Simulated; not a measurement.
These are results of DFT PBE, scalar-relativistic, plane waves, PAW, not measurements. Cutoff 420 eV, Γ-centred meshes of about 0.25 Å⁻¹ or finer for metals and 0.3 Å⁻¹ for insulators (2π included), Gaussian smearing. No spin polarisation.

Structures of LuF, relaxed with PBE:

A.

Space group R-3m:H (No. 166). a = 3.648 Å, b = 3.648 Å, c = 19.161 Å, α = 90.00°, β = 90.00°, γ = 120.00°
```csv
atom,site,symmetry,x,y,z
Lu,6c,3m,0.3333,0.6667,0.9042
F,6c,3m,0.6667,0.3333,0.9616
```

B.

Space group Pmmn:1 (No. 59). a = 3.666 Å, b = 5.105 Å, c = 7.868 Å, α = 90.00°, β = 90.00°, γ = 90.00°
| atom | site | symmetry | x | y | z |
| --- | --- | --- | --- | --- | --- |
| Lu | 2a | mm2 | 0.0000 | 0.0000 | 0.8307 |
| Lu | 2a | mm2 | 0.0000 | 0.0000 | 0.3991 |
| F | 4e | m.. | 0.0000 | 0.2491 | 0.1182 |

C.

Space group P6/mmm (No. 191). a = 3.584 Å, b = 3.584 Å, c = 4.277 Å, α = 90.00°, β = 90.00°, γ = 120.00°
| atom | site | symmetry | x | y | z |
| --- | --- | --- | --- | --- | --- |
| Lu | 1b | 6/mmm | 0.0000 | 0.0000 | 0.5000 |
| F | 1a | 6/mmm | 0.0000 | 0.0000 | 0.0000 |

With PBE the energies per atom relative to A are: B −90 meV, C +32 meV.

Question: What do the differences become with r2SCAN (500 eV) at these PBE geometries?

Answer: The order stays B < A < C.

```json
{"cell": "A", "group": "R-3m", "coarse PBE screen (meV/atom, to 10)": "0", "PBE, fine mesh (meV/atom)": "0", "r2SCAN at the PBE cell (meV/atom)": "0", "r2SCAN pressure (GPa)": "-2.7", "gap PBE (eV)": "0.00", "gap r2SCAN (eV)": "0.00"}
{"cell": "B", "group": "Pmmn", "coarse PBE screen (meV/atom, to 10)": "-90", "PBE, fine mesh (meV/atom)": "-90", "r2SCAN at the PBE cell (meV/atom)": "-101", "r2SCAN pressure (GPa)": "-2.8", "gap PBE (eV)": "0.00", "gap r2SCAN (eV)": "0.00"}
{"cell": "C", "group": "P6/mmm", "coarse PBE screen (meV/atom, to 10)": "50", "PBE, fine mesh (meV/atom)": "32", "r2SCAN at the PBE cell (meV/atom)": "102", "r2SCAN pressure (GPa)": "-1.6", "gap PBE (eV)": "0.00", "gap r2SCAN (eV)": "0.00"}
```

Energies count from A, gaps are read on the mesh, and pressure is positive in compression.

A magnetic state wasn't ruled out in cells without spin, among them R-3m. Cells relaxed within their symmetry can be saddle points.

Wall-clock times, where recorded: r2SCAN single point (3 runs, 2 to 8 atoms), 21 s to 3.5 min each on one thread; PBE cell relaxation (3 runs, 2 to 8 atoms), 69 s to 19 min each on one thread; PBE phonon run, 22 min on 3 threads. They ran on Intel Xeon at 2.5 GHz (Skylake/Cascade Lake). Launch command of the longest: `dft run input.yaml --threads 3 --pin off --max-ram 7680MiB --backend cpu --events-out ev --progress --plain --runs-dir out`. This isn't a like-for-like benchmark. The hosts were shared, so the times are rough. The program was a development build.
